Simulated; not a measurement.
An ordered 8-atom cell of AlIn3As4 on the zincblende lattice (I-42m) at its r2SCAN geometry, run at 3 levels of theory. All values are calculated for a non-magnetic cell, which may be hypothetical.

The r2SCAN input:
```yaml
crystal:
  lattice:
    - [-2.9984292926, 2.9984292926, 5.9888912507]
    - [2.9984292926, -2.9984292926, 5.9888912507]
    - [2.9984292926, 2.9984292926, -5.9888912507]
  atoms:
    - { symbol: Al, position: [0.0, 0.0, 0.0] }
    - { symbol: As, position: [0.3567165416, 0.3567165416, 0.4740234623] }
    - { symbol: In, position: [0.75, 0.25, 0.5] }
    - { symbol: As, position: [0.1173069207, 0.6432834584, 0.0] }
    - { symbol: In, position: [0.5, 0.5, 0.0] }
    - { symbol: As, position: [0.8826930793, 0.8826930793, 0.5259765377] }
    - { symbol: In, position: [0.25, 0.75, 0.5] }
    - { symbol: As, position: [0.6432834584, 0.1173069207, 0.0] }
kpoints:
  mp_grid: { grid: [6, 6, 6] }
  band_path:
    path:
      - [0.0, 0.0, 0.0]
      - [0.0, 0.0, 0.5]
      - [0.25, 0.25, 0.25]
      - [0.0, 0.5, 0.0]
      - [0.5, 0.5, -0.5]
      - [0.3126664046, 0.6873335954, -0.3126664046]
      - [-0.3126664046, 0.3126664046, 0.3126664046]
      - [-0.1253328093, 0.1253328093, 0.5]
      - [0.5, 0.5, -0.1253328093]
    npoints: 1
hamiltonian:
  xc: r2scan
scf:
  occupations: { method: fixed }
  n_extra_bands: 6
output:
  forces: true
  stress: true
  eigenvalues: true
  write_density: true
  write_potential: true
  elf: true
  volumetric_format: npy
```

Main results, then, where recorded, the levels near the gap in eV from the Fermi energy (columns number the bands from 0), one row a point of the path (Γ, X, P, N, M, S, S₀, R, G):
```
Crystal: 8 atoms, lattice volume = 215.374 Å³
Symmetry: 8 space group operations
Space group: I-42m (ITA 121)
```
```
Basis set: ecut = 500 eV, 5493 PW (Γ)
k-points: 30 of 216 (time reversal used)
SCF 1 converged in 7 iterations: F = -36837.749345 eV  dr2 = 1.80e-8
Free energy (F): -36837.749345 eV
Fermi energy:    7.022124 eV
--- Forces (eV/Å), atoms counted from 1 ---
  atom   1  Al      0.00000      0.00000      0.00000
  atom   2  As      0.00005      0.00005    -0.00232
  atom   3  In      0.00000      0.00000      0.00000
  atom   4  As    -0.00005      0.00005      0.00232
  atom   5  In      0.00000      0.00000      0.00000
  atom   6  As    -0.00005    -0.00005    -0.00232
  atom   7  In      0.00000      0.00000      0.00000
  atom   8  As      0.00005    -0.00005      0.00232
--- Stress (GPa, compression-positive) ---
       -0.011379       0.000000       0.000000
        0.000000      -0.011379       0.000000
        0.000000       0.000000      -0.010208
  P = ⅓ Tr σ = -0.0110 GPa (-0.110 kbar)
```
```tsv
band_46	band_47	band_48	band_49	band_50	band_51	band_52	band_53
-2.216	-2.216	-0.054	0.000	0.000	0.672	1.931	2.281
-1.095	-0.973	-0.899	-0.794	-0.684	1.470	1.572	3.077
-1.785	-1.097	-1.097	-0.893	-0.692	2.056	2.518	2.518
-1.905	-1.846	-1.774	-1.109	-0.917	3.019	3.433	3.724
-2.157	-1.485	-1.485	-1.246	-1.246	1.929	1.929	2.121
-2.396	-1.750	-1.726	-0.991	-0.747	2.321	2.968	3.110
-2.396	-1.750	-1.726	-0.991	-0.747	2.321	2.968	3.110
-1.304	-1.163	-1.129	-1.043	-0.813	1.829	1.942	3.721
-1.304	-1.163	-1.129	-1.043	-0.813	1.829	1.942	3.721
```

With r2SCAN the gap is 0.67 eV and direct, at Γ.

HSE06. Against the first input these blocks differ (the band path and keys that only write files left aside):
```yaml
kpoints:
  mp_grid: { grid: [4, 4, 4] }
hamiltonian:
  xc: hse06
```

```
Basis set: ecut = 420 eV, 4197 PW (Γ)
k-points: 13 of 64 (time reversal used)
SCF 1 stopped early in 5 iterations: F = -36757.917693 eV  dr2 = 3.14e-6
Exchange kernel: α = 0.2500, screened, ω = 0.2079 Å⁻¹, Wigner–Seitz truncation, v(0) = 1046.8220 eV·Å³, q-mesh 4×4×4
SCF 2 stopped early in 7 iterations: F = -36775.288917 eV  dr2 = 2.11e-6
hybrid outer 1: dexx = +3.414e-2 eV, tail = 1.95e-4 eV
SCF 3 converged in 7 iterations: F = -36775.289592 eV  dr2 = 5.26e-10
hybrid outer 2: dexx = +2.712e-6 eV, tail = 6.99e-8 eV, Δε = 1.65e-3 eV, ΔF = 5.33e-4 eV/Å
Free energy (F): -36775.289592 eV
Fermi energy:    6.850354 eV
--- Forces (eV/Å), atoms counted from 1 ---
  atom   1  Al      0.00000      0.00000      0.00000
  atom   2  As      0.02194      0.02194      0.01952
  atom   3  In      0.00000      0.00000      0.00000
  atom   4  As    -0.02194      0.02194    -0.01952
  atom   5  In      0.00000      0.00000      0.00000
  atom   6  As    -0.02194    -0.02194      0.01952
  atom   7  In      0.00000      0.00000      0.00000
  atom   8  As      0.02194    -0.02194    -0.01952
--- Stress (GPa, compression-positive) ---
       -0.006358       0.000000       0.000000
        0.000000      -0.006358       0.000000
        0.000000       0.000000      -0.010300
  P = ⅓ Tr σ = -0.0077 GPa (-0.077 kbar)
```
```tsv
band_46	band_47	band_48	band_49	band_50	band_51	band_52	band_53
-2.347	-2.347	-0.054	0.000	0.000	0.945	2.205	2.635
-1.160	-1.029	-0.945	-0.838	-0.726	1.794	1.881	3.422
-1.883	-1.159	-1.159	-0.938	-0.735	2.414	2.881	2.881
-2.007	-1.952	-1.875	-1.175	-0.961	3.440	3.904	4.046
-2.288	-1.568	-1.568	-1.316	-1.316	2.204	2.204	2.474
-2.536	-1.854	-1.827	-1.043	-0.789	2.625	3.360	3.527
-2.536	-1.854	-1.827	-1.043	-0.789	2.625	3.360	3.527
-1.375	-1.231	-1.186	-1.093	-0.860	2.162	2.259	4.175
-1.375	-1.231	-1.186	-1.093	-0.860	2.162	2.259	4.175
```

With HSE06 the gap is 0.94 eV and direct, at Γ. The mean stress, 0.0 GPa, is small, and the program warns that its thresholds are loose for a hybrid's stress.

PBE0. Against the first input these blocks differ (the band path and keys that only write files left aside):
```yaml
kpoints:
  mp_grid: { grid: [4, 4, 4] }
hamiltonian:
  xc: pbe0
```

```
Basis set: ecut = 420 eV, 4197 PW (Γ)
k-points: 13 of 64 (time reversal used)
SCF 1 stopped early in 5 iterations: F = -36757.918373 eV  dr2 = 3.10e-6
SCF 2 stopped early in 7 iterations: F = -36773.186808 eV  dr2 = 1.15e-5
hybrid outer 1: dexx = +5.121e-2 eV, tail = 2.47e-4 eV
SCF 3 converged in 8 iterations: F = -36773.187694 eV  dr2 = 1.32e-10
hybrid outer 2: dexx = +8.840e-6 eV, tail = 1.51e-7 eV, Δε = 2.88e-3 eV, ΔF = 9.45e-4 eV/Å
SCF 4 converged in 3 iterations: F = -36773.187695 eV  dr2 = 6.45e-11
hybrid outer 3: dexx = +1.694e-9 eV, tail = 1.78e-10 eV, Δε = 3.85e-5 eV, ΔF = 1.99e-5 eV/Å
Free energy (F): -36773.187695 eV
Fermi energy:    6.539148 eV
--- Forces (eV/Å), atoms counted from 1 ---
  atom   1  Al      0.00000      0.00000      0.00000
  atom   2  As      0.02795      0.02795      0.02584
  atom   3  In      0.00000      0.00000      0.00000
  atom   4  As    -0.02795      0.02795    -0.02584
  atom   5  In      0.00000      0.00000      0.00000
  atom   6  As    -0.02795    -0.02795      0.02584
  atom   7  In      0.00000      0.00000      0.00000
  atom   8  As      0.02795    -0.02795    -0.02584
--- Stress (GPa, compression-positive) ---
       -0.183421       0.000000       0.000000
        0.000000      -0.183421       0.000000
        0.000000       0.000000      -0.186683
  P = ⅓ Tr σ = -0.1845 GPa (-1.845 kbar)
```
```tsv
band_46	band_47	band_48	band_49	band_50	band_51	band_52	band_53
-2.408	-2.408	-0.055	0.000	0.000	1.497	2.823	3.273
-1.191	-1.061	-0.979	-0.862	-0.751	2.395	2.488	4.063
-1.943	-1.192	-1.192	-0.971	-0.760	3.036	3.509	3.509
-2.068	-2.014	-1.933	-1.213	-0.995	4.091	4.567	4.686
-2.345	-1.614	-1.614	-1.362	-1.362	2.823	2.823	3.110
-2.616	-1.908	-1.879	-1.078	-0.816	3.246	4.007	4.177
-2.616	-1.908	-1.879	-1.078	-0.816	3.246	4.007	4.177
-1.421	-1.261	-1.215	-1.118	-0.883	2.759	2.863	4.836
-1.421	-1.261	-1.215	-1.118	-0.883	2.759	2.863	4.836
```

The PBE0 gap is direct at Γ: 1.50 eV. The mean stress, -0.2 GPa, is small, and the program warns that its thresholds are loose for a hybrid's stress.

Small level splittings and stresses of the hybrids carry the error of their coarser meshes.

Totals of different functionals can't be compared.

Spin-orbit coupling is left out, which matters wherever the heavy atoms make up the band edges.

Wall-clock times with 8 atoms in the input: PBE band structure, 7.9 s; r2SCAN single point, 8.8 s; PBE relaxation, 13 s; r2SCAN relaxation, 30 s; PBE0 single point, 2.3 min; HSE06 single point, 2.4 min. They ran on 4 threads of AMD EPYC 9R45 (Zen 5). Launch command: `dft run input.yaml --threads 4 --pin off --max-ram 6451MiB --backend cpu --events-out ev --progress --plain --runs-dir out`. This isn't a like-for-like benchmark. The hosts were shared, and the program was a development build.
